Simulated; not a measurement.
input.yaml

```yaml
crystal:
  lattice:
    - [0.0, 2.5916486196, 2.5916486196]
    - [2.5916486196, 0.0, 2.5916486196]
    - [2.5916486196, 2.5916486196, 0.0]
  atoms:
    - { symbol: Eu, position: [0.0, 0.0, 0.0], spin: 7.1 }
hamiltonian:
  xc: lda
  pseudopotentials:
    kind: paw
    paw:
      Eu: "pseudopotentials/Eu.paw"
basis:
  ecutwfc: 420
  fft_grid_basis: typed
kpoints:
  mp_grid: { grid: [14, 14, 14], shift: [0, 0, 0] }
magnetization:
  spin_polarized: true
scf:
  occupations: { method: fermi_dirac, width: 0.05 }
output:
  write_density: true
  write_potential: true
  elf: true
  volumetric_format: npy
```

and its output:

```
Warning: the record states the generating functional pbe (its physics header spells it `PBE`), which answers neither for hamiltonian.xc's functional nor for the lda family's — results may be inconsistent (PPs are generated against a specific XC)
Warning: where an SCF of this run starts from atoms to list the orders of its open shells, Eu (site 0, from 0) starts with 6.32 μB on its 4f shell and 0.68 μB on its 5d shell, in the place of the 7.10 μB that the deck gives it: its open shells can hold no more by Hund's first rule. To start from spheres of the given moment, type scf.initial_density.shell_occupations: []
Engine: dft, x86_64-unknown-linux-gnu
Pseudopotentials: kind: paw
Pseudopotential: Eu, paw, valence charge 17, recommended cutoff 420 eV (normal) 
Functional definition: SPW92
  exchange = slater_x
  correlation = pw_c
Crystal: 1 atoms, lattice volume = 34.814 Å³
Basis set: ecut = 420 eV, 701 PW (Γ)
Bands: 17, of which v1, the nominal top of the filled ones, is band 9 counted from 1 (8 counted from 0)
Symmetry: 48 space group operations
Space group: Fm-3m (ITA 225), of the structure as read, at distance tolerance 3.3e-5 Å
Magnetic group: BNS 225.116 (UNI 1618), of the structure as read, at distance tolerance 3.3e-5 Å
k-points: 104 of 2744
Non-local potential: Eu, projectors of the file, l = 0: 3, l = 1: 2, l = 2: 2, l = 3: 3
PAW form: soft (Blöchl's): semilocal exchange-correlation on the pseudo side does not see the compensation charge
PAW frozen core: Eu, regenerated for the run's functional, and the local potential with it (the file was generated under x = pbe(κ = 0.804, μ = 0.2195149727645171), c = pbe(β = 0.06672455060314922))
PAW one-centre angular grid: Eu, 590 points (default); XC on 64 Gauss nodes
Initial density: superposition of atomic densities (chi_scale 0.1, normalization cell)
Starting moments: Σ|m| = 7.1 μB on 1 of 1 site
Initial wavefunctions: pseudopotential atomic-orbital guess
Functional: x = slater, c = lda
iter 1 solved again at ethr=7.76e-4 eV; its pass at ethr=3.10e-3 eV (dr2=1.32e-1 eV) is discarded
SCF iter   1: F=—  HF=-8565.107594 eV  |F-HF|=—  |Δ(HF+E_count)|=         —  Δρ=4.14e-2 (↑4.14e-2 ↓2.06e-2)  dr2=1.35e-1  dr2_m=2.94e-1  M=7.175 μB ∫|m|=7.175 μB  β_m=0.30  ethr=7.76e-4  ⟨swp⟩=1.0  Hψ=20582  notcnv=0
Mixer restart at iter 1: flushing history
SCF iter   2: F=—  HF=-8565.252438 eV  |F-HF|=—  |Δ(HF+E_count)|=   1.45e-1  Δρ=2.62e-2 (↑2.62e-2 ↓1.45e-2)  dr2=4.18e-2  dr2_m=1.28e-1  M=7.190 μB ∫|m|=7.190 μB  β_m=0.48  ethr=7.76e-4  ⟨swp⟩=3.0  Hψ=7289  notcnv=0
SCF iter   3: F=—  HF=-8565.469459 eV  |F-HF|=—  |Δ(HF+E_count)|=   2.17e-1  Δρ=1.43e-2 (↑1.43e-2 ↓4.47e-3)  dr2=3.15e-2  dr2_m=2.61e-2  M=7.266 μB ∫|m|=7.266 μB  β_m=0.72  ethr=2.46e-4  ⟨swp⟩=2.9  Hψ=8720  notcnv=0  defer=3
SCF iter   4: F=—  HF=-8565.632318 eV  |F-HF|=—  |Δ(HF+E_count)|=   1.63e-1  Δρ=1.91e-3 (↑1.78e-3 ↓1.91e-3)  dr2=4.47e-4  dr2_m=5.83e-4  M=7.350 μB ∫|m|=7.350 μB  β_m=0.82  ethr=1.85e-4  ⟨swp⟩=3.4  Hψ=8932  notcnv=0  defer=3
SCF iter   5: F=—  HF=-8565.653606 eV  |F-HF|=—  |Δ(HF+E_count)|=   2.13e-2  Δρ=4.54e-3 (↑4.54e-3 ↓4.70e-4)  dr2=6.25e-3  dr2_m=1.58e-3  M=7.389 μB ∫|m|=7.389 μB  β_m=0.82  ethr=2.63e-6  ⟨swp⟩=2.3  Hψ=6810  notcnv=0  defer=3
SCF iter   6: F=—  HF=-8565.666536 eV  |F-HF|=—  |Δ(HF+E_count)|=   1.29e-2  Δρ=1.22e-4 (↑1.22e-4 ↓9.85e-5)  dr2=1.29e-6  dr2_m=3.17e-6  M=7.413 μB ∫|m|=7.413 μB  β_m=0.91  ethr=2.63e-6  ⟨swp⟩=3.8  Hψ=10006  notcnv=0  defer=5
SCF iter   7: F=—  HF=-8565.666568 eV  |F-HF|=—  |Δ(HF+E_count)|=   3.17e-5  Δρ=5.26e-5 (↑5.26e-5 ↓4.03e-5)  dr2=4.03e-7  dr2_m=5.85e-7  M=7.412 μB ∫|m|=7.412 μB  β_m=0.96  ethr=7.62e-9  ⟨swp⟩=2.8  Hψ=6985  notcnv=0  defer=5
SCF iter   8: F=—  HF=-8565.666571 eV  |F-HF|=—  |Δ(HF+E_count)|=   3.19e-6  Δρ=1.19e-5 (↑1.19e-5 ↓1.08e-5)  dr2=4.05e-9  dr2_m=3.95e-8  M=7.412 μB ∫|m|=7.412 μB  β_m=0.98  ethr=2.37e-9  ⟨swp⟩=2.3  Hψ=5408  notcnv=0  defer=5
SCF iter   9: F=—  HF=-8565.666571 eV  |F-HF|=—  |Δ(HF+E_count)|=   2.25e-7  Δρ=1.84e-5 (↑1.84e-5 ↓1.72e-6)  dr2=1.02e-7  dr2_m=2.64e-8  M=7.411 μB ∫|m|=7.411 μB  β_m=0.98  ethr=2.38e-11  ⟨swp⟩=2.7  Hψ=5871  notcnv=0  defer=5
SCF iter  10: F=-8565.666571 eV  HF=-8565.666571 eV  |F-HF|=3.07e-8  |Δ(HF+E_count)|=   7.30e-9  Δρ=1.05e-5 (↑1.05e-5 ↓5.27e-7)  dr2=3.14e-8  dr2_m=8.73e-9  M=7.411 μB ∫|m|=7.411 μB  ethr=2.38e-11  ⟨swp⟩=1.8  Hψ=11921  notcnv=0
SCF 1 converged in 10 iterations: F = -8565.666571 eV  dr2 = 3.14e-8
SCF converged after 10 iterations
Magnetization: 7.4111 μB (12.2055 up, 4.7945 down)
Absolute magnetization: 7.4111 μB (∫|ρ↑−ρ↓|, with the PAW one-centre terms)
Spin contamination: 0.0036 ħ² per cell (⟨S²⟩ above its minimum at these occupations)
Per-site moments (μB) at R_I (Å): [(7.09702190689485, 1.5118721585318298)]
Free energy (F): -8565.666571 eV
Harris-Foulkes:  -8565.666571 eV  (|F-HF|=3.07e-8)
Internal energy: -8565.654643 eV  (E = F + TS)
E sigma→0 (E₀):  -8565.660607 eV
Entropy (-TS):   -0.011928 eV (-11.928 meV/atom)
Fermi energy:    11.015082 eV
--- Per-component energies (eV) ---
  E_band       = -11.947214
  E_kinetic    = 354.750886
  E_local      = -1971.931236  (includes V_loc(G=0)·N_el)
  E_nonlocal   = 474.995500
  E_hartree    = 778.879289
  E_xc         = -176.712092
  E_vxc        = -203.801571  (∫ρ·V_xc dr)
  E_paw        = -6186.254986  (= ΣΔE_a)
  E_vpaw       = -223.709665  (= ΣTr[D̂ρ^β])
  E_aug_tail   = -0.000000  (compensation charges beyond the density's cutoff)
  E_ewald      = -1840.516893
  E_core_change = 1.134888  (= ΣΔE_core)
  E_smearing   = -0.011928  (= −TS)
  E_closure    = -0.000000  (closes the sum)
  Σ components = -8565.666571   (vs F -8565.666571, Δ=0.00e0)
--- Band table (eV; the first three rows and the last of 208) ---
  k-point 0 ↑: bands = ["-30.3685", "-8.7487", "-8.7487", "-8.7487", "6.4303", "10.3380", "10.5146", "10.5146", "10.5146", "10.7147", "10.7147", "10.7147", "12.8923", "12.8923", "12.8923", "15.2221", "15.2221"]
  k-point 1 ↑: bands = ["-30.3648", "-8.7926", "-8.7540", "-8.7540", "6.5707", "10.3352", "10.5098", "10.5197", "10.5197", "10.6975", "10.6975", "10.7152", "12.7709", "12.9718", "12.9718", "15.1469", "15.1469"]
  k-point 2 ↑: bands = ["-30.3545", "-8.9136", "-8.7690", "-8.7690", "6.9684", "10.3301", "10.4961", "10.5342", "10.5342", "10.6563", "10.6563", "10.7162", "12.4797", "13.1499", "13.1499", "15.0155", "15.0155"]
  k-point 103 ↓: bands = ["-27.2939", "-7.0914", "-6.9646", "-6.7521", "11.1037", "12.1798", "12.9253", "14.0763", "14.9350", "14.9480", "15.1643", "15.2136", "15.2164", "15.2740", "16.0927", "19.1031", "20.5183"]
```

Command:

```sh
dft run input.yaml --threads 4 --pin off --max-ram 8192MiB --backend cpu --events-out ev --progress --plain --runs-dir out
```

On 4 threads of Intel(R) Xeon(R) Processor @ 2.50GHz (Skylake/Cascade Lake) (shared host) this took about 19 s of wall time and 29 s of CPU time, with 0.43 GiB at the peak.

With an open f shell the SCF can settle in more than one state.
